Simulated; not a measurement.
# NbO in the CsCl-type structure

Computed with an electronic-structure code (plane waves, PAW, 420 eV cutoff): PBEsol, scalar-relativistic, collinear spin, Γ-centred 12×12×12 mesh, 0.05 eV Gaussian smearing. The datasets are the program's generated set soft_2.

```
CELL_PARAMETERS angstrom
2.77563 0.00000 0.00000
0.00000 2.77563 0.00000
0.00000 0.00000 2.77563
ATOMIC_POSITIONS crystal
Nb 0.00000 0.00000 0.00000
O 0.50000 0.50000 0.50000
```

The cell came from substitution into a structure type; whether the compound takes it is for experiment to say.

Magnetic state: non-magnetic, site spin moments none.

The cell above was scaled in volume, its shape and atoms being fixed by the lattice's symmetry. Energies are counted from the cell above.

The cell is relaxed to zero pressure at this level.

```tsv
V (Å³/atom)	ΔE (meV/atom)	P from the stress (GPa)
10.264	14.71	11.52
10.478	3.52	5.45
10.692	0.00	0.00
10.906	3.38	-4.87
11.120	12.82	-9.17
```

Q: Do the energies and the pressures agree? Compare −ΔE/ΔV between neighbouring points (1 meV/Å³ = 0.1602 GPa) with the mean of their pressures.

A: 
```csv
interval (Å³/atom),−ΔE/ΔV (GPa),mean P (GPa)
10.26 to 10.48,8.4,8.5
10.48 to 10.69,2.6,2.7
10.69 to 10.91,-2.5,-2.4
10.91 to 11.12,-7.1,-7.0
```
They differ by 0.10 GPa at most.

Q: What do the two routes give for V0, B0 and B0′?

A: A third-order Birch–Murnaghan fit of the energies: V0 = 10.69 Å³/atom, B0 = 257 GPa, B0′ = 4.8. A polynomial of P in ln V, with B = −dP/d ln V at P = 0: V0 = 10.69 Å³/atom, B0 = 258 GPa, B0′ = 4.7.

B0·V0 = 256.7 GPa × 10.69 Å³ = 17.13 eV/atom sets the scale: near the minimum ΔE ≈ ½ B0 V0 x², with x = V/V0 − 1, and a pressure of 2.6 GPa squeezes the volume by about 1 %. At the ends of the curve: x = −4.0 % predicts 13.6 meV/atom and the run gives 14.7; x = +4.0 % predicts 13.8 meV/atom and the run gives 12.8. Compression costs more and expansion less than the parabola says, since the crystal stiffens as it shrinks; B0′ measures that.

The starting moments died out; a magnetic state reached from other starts isn't excluded. A displaced or strained copy of the relaxed cell lay 2.5 meV/atom lower, so the structure isn't a true minimum at this level, unless the mesh, which matters in a metal, makes it so.

Run times: 6 of the runs behind this (inputs of 2 atoms) needed 8.3 to 18 s of wall time each (median 9.3 s), on 4 threads of Intel Xeon at 2.5 GHz (Skylake/Cascade Lake). Launch command: `dft run input.yaml --threads 4 --pin off --max-ram 4096MiB --backend cpu --events-out ev --progress --plain --runs-dir out`. The hosts were shared, so the times are rough. The program was a development build.
